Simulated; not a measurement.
Computed with DFT PBE, scalar-relativistic, plane waves, PAW. Settings: cutoff 420 eV, Γ-centred meshes spaced at most about 0.3 Å⁻¹ (2π included), Gaussian smearing. No spin polarisation.

Each guess is relaxed in cell and atoms at zero pressure, on a coarse mesh first where it starts far from rest and then on a converged one. The steps can't lower the symmetry of the start, but it can rise. Energies are static (0 K, no zero-point motion).

Two unrelaxed guesses for Al5BN6:

Guess 1.

```yaml
crystal:
  lattice:
    - [2.77537, 0.00000, 0.00000]
    - [-1.38769, 2.40354, 0.00000]
    - [0.00000, 0.00000, 22.11542]
  atoms:
    - { symbol: Al, position: [0.33333, 0.66667, 0.83333] }
    - { symbol: Al, position: [0.33333, 0.66667, 0.16667] }
    - { symbol: Al, position: [0.33333, 0.66667, 0.50000] }
    - { symbol: Al, position: [0.66667, 0.33333, 0.33333] }
    - { symbol: Al, position: [0.66667, 0.33333, 0.66667] }
    - { symbol: B, position: [0.66667, 0.33333, 0.00000] }
    - { symbol: N, position: [0.33333, 0.66667, 0.00000] }
    - { symbol: N, position: [0.33333, 0.66667, 0.33333] }
    - { symbol: N, position: [0.33333, 0.66667, 0.66667] }
    - { symbol: N, position: [0.66667, 0.33333, 0.83333] }
    - { symbol: N, position: [0.66667, 0.33333, 0.16667] }
    - { symbol: N, position: [0.66667, 0.33333, 0.50000] }
```

Guess 2.

```yaml
crystal:
  lattice:
    - [2.68125, 0.00000, 0.00000]
    - [-1.34063, 2.32203, 0.00000]
    - [0.00000, 0.00000, 23.69528]
  atoms:
    - { symbol: Al, position: [0.66667, 0.33333, 0.00000] }
    - { symbol: Al, position: [0.66667, 0.33333, 0.33333] }
    - { symbol: Al, position: [0.66667, 0.33333, 0.66667] }
    - { symbol: Al, position: [0.33333, 0.66667, 0.83333] }
    - { symbol: Al, position: [0.33333, 0.66667, 0.16667] }
    - { symbol: B, position: [0.33333, 0.66667, 0.50000] }
    - { symbol: N, position: [0.00000, 0.00000, 0.00000] }
    - { symbol: N, position: [0.00000, 0.00000, 0.33333] }
    - { symbol: N, position: [0.00000, 0.00000, 0.66667] }
    - { symbol: N, position: [0.00000, 0.00000, 0.83333] }
    - { symbol: N, position: [0.00000, 0.00000, 0.16667] }
    - { symbol: N, position: [0.00000, 0.00000, 0.50000] }
```

**Question.** Where do they end, and which end is lower?

**Answer.** Guess 1 ends lower, by 285 meV/atom. Guess 1: P-6m2 at 12.3 Å³/atom → P-6m2 at 9.5 Å³/atom; Guess 2: P-6m2 at 12.3 Å³/atom → P-6m2 at 18.4 Å³/atom. Counting B or N atoms around Al (for each partner element, those within 1.25 times its shortest distance or 1.15 times the sum of covalent radii, where it is the nearest in units of that sum or under 1.3; a plus sign parts groups by distance over the sum of covalent radii; a slash parts the counts of unlike sites), the end of guess 1 has Al 3+2/5 and the end of guess 2 has Al 3. End of guess 1. Conventional cell: a = 3.239 Å, c = 12.499 Å. Around Al on a site of symmetry 3m lie 4 N at 1.87–1.94 Å and 1 N at 2.16 Å; B has 5 N at 1.87–1.93 Å; N on a site of symmetry -6m2 is surrounded by 3 B at 1.87 Å and 2 Al at 1.94 Å; 5 more sites not described. End of guess 2. Conventional cell: a = 3.053 Å, c = 27.409 Å. Al on a site of symmetry -6m2 has 3 N at 1.76 Å; B has 3 N at 1.76 Å; around N on a site of symmetry -6m2 lie 3 Al at 1.76 Å; 5 more sites not described.

Ends held by symmetry can be saddle points. No dispersion correction is applied, so the spacing and binding between layers, chains or molecules are poorly described (P-6m2 at 18.4 Å³/atom), and this can change margins and order among such cells.
